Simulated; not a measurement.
An input:

```yaml
crystal:
  lattice:
    - [-2.5007804402, 2.1463675007, 1.3213340184]
    - [2.1463675007, -2.5007804402, 1.3213340184]
    - [2.8628683852, 2.8628683852, -1.9704419663]
  atoms:
    - { symbol: Ir, position: [0.9772476323, 0.0227523677, 1.0] }
    - { symbol: Ir, position: [0.7727523677, 0.2272476323, 0.5] }
hamiltonian:
  xc: revpbe
  pseudopotentials:
    kind: paw
    paw:
      Ir: "pseudopotentials/Ir.paw"
basis:
  ecutwfc: 420
  fft_grid_basis: typed
kpoints:
  mp_grid: { grid: [25, 25, 14], shift: [0, 0, 0] }
magnetization:
  spin_polarized: false
scf:
  occupations: { method: fermi_dirac, width: 0.1 }
```

Output

```
Engine: dft, aarch64-unknown-linux-gnu
Pseudopotentials: kind: paw
Pseudopotential: Ir, paw, valence charge 17, recommended cutoff 420 eV (normal) 
Functional definition: revPBE
  parameter kappa = 1.245
  parameter beta = 0.06672455060314922
  exchange = pbe_x(kappa = kappa, mu = beta*pi^2/3)
  correlation = pbe_c(beta = beta)
Crystal: 2 atoms, lattice volume = 31.913 Å³
Basis set: ecut = 420 eV, 631 PW (Γ)
Bands: 21, of which v1, the nominal top of the filled ones, is band 17 counted from 1 (16 counted from 0)
Symmetry: 4 space group operations
Space group: C2/c (ITA 15), of the structure as read, at distance tolerance 3.2e-5 Å
k-points: 2288 of 8750
Non-local potential: Ir, projectors of the file, l = 0: 3, l = 1: 2, l = 2: 2, l = 3: 1
PAW form: soft (Blöchl's): semilocal exchange-correlation on the pseudo side does not see the compensation charge
PAW frozen core: Ir, regenerated for the run's functional, and the local potential with it (the file was generated under x = pbe(κ = 0.804, μ = 0.2195149727645171), c = pbe(β = 0.06672455060314922))
PAW one-centre angular grid: Ir, 590 points (default); XC on 64 Gauss nodes
Initial density: superposition of atomic densities (neutral atoms: chi_scale 0, normalization atom), corrected by the library's trained network
Initial wavefunctions: pseudopotential atomic-orbital guess
Functional: x = revpbe(κ = 1.245, μ = 0.2195149727645171), c = pbe(β = 0.06672455060314922)
SCF iter   1: F=—  HF=-23888.931922 eV  |F-HF|=—  |Δ(HF+E_count)|=         —  Δρ=1.06e-2  dr2=1.01e-2  ethr=1.77e-3  ⟨swp⟩=4.4  Hψ=182240  notcnv=0
SCF iter   2: F=—  HF=-23888.935140 eV  |F-HF|=—  |Δ(HF+E_count)|=   3.22e-3  Δρ=6.14e-3  dr2=3.62e-3  ethr=2.97e-5  ⟨swp⟩=2.3  Hψ=83633  notcnv=0
SCF iter   3: F=—  HF=-23888.936445 eV  |F-HF|=—  |Δ(HF+E_count)|=   1.31e-3  Δρ=4.76e-4  dr2=3.45e-5  ethr=1.07e-5  ⟨swp⟩=2.6  Hψ=66415  notcnv=0
SCF iter   4: F=—  HF=-23888.936449 eV  |F-HF|=—  |Δ(HF+E_count)|=   3.82e-6  Δρ=8.23e-5  dr2=1.03e-6  ethr=1.02e-7  ⟨swp⟩=2.1  Hψ=70270  notcnv=0
iter 5 did not close the SCF: its close was put off for the readings that it lacked (scf_convergence_deferred on its scf_iter line)
SCF iter   5: F=-23888.936450 eV  HF=-23888.936450 eV  |F-HF|=4.72e-8  |Δ(HF+E_count)|=   4.04e-7  Δρ=2.06e-5  dr2=6.09e-8  ethr=3.03e-9  ⟨swp⟩=2.3  Hψ=71696  notcnv=0
SCF iter   6: F=-23888.936450 eV  HF=-23888.936450 eV  |F-HF|=1.36e-9  |Δ(HF+E_count)|=   5.12e-8  Δρ=3.54e-6  dr2=2.59e-9  ethr=1.79e-10  ⟨swp⟩=1.0  Hψ=122729  notcnv=0
SCF 1 converged in 6 iterations: F = -23888.936450 eV  dr2 = 2.59e-9
SCF converged after 6 iterations
Free energy (F): -23888.936450 eV
Harris-Foulkes:  -23888.936450 eV  (|F-HF|=1.36e-9)
Internal energy: -23888.866384 eV  (E = F + TS)
E sigma→0 (E₀):  -23888.901417 eV
Entropy (-TS):   -0.070066 eV (-35.033 meV/atom)
Fermi energy:    21.941425 eV
--- Per-component energies (eV) ---
  E_band       = -272.635807
  E_kinetic    = 1243.237281
  E_local      = -2519.647109  (includes V_loc(G=0)·N_el)
  E_nonlocal   = 145.531433
  E_hartree    = 959.435280
  E_xc         = -534.577528
  E_vxc        = -597.726119  (∫ρ·V_xc dr)
  E_paw        = -18465.906341  (= ΣΔE_a)
  E_vpaw       = -462.901079  (= ΣTr[D̂ρ^β])
  E_aug_tail   = 0.000131  (compensation charges beyond the density's cutoff)
  E_ewald      = -4716.893142
  E_core_change = -0.046389  (= ΣΔE_core)
  E_smearing   = -0.070066  (= −TS)
  E_closure    = 0.000000  (closes the sum)
  Σ components = -23888.936450   (vs F -23888.936450, Δ=0.00e0)
```

Timing: the run behind this (2 atoms in its input) took 26 s on 2 threads (processor not recorded). The program was a development build.
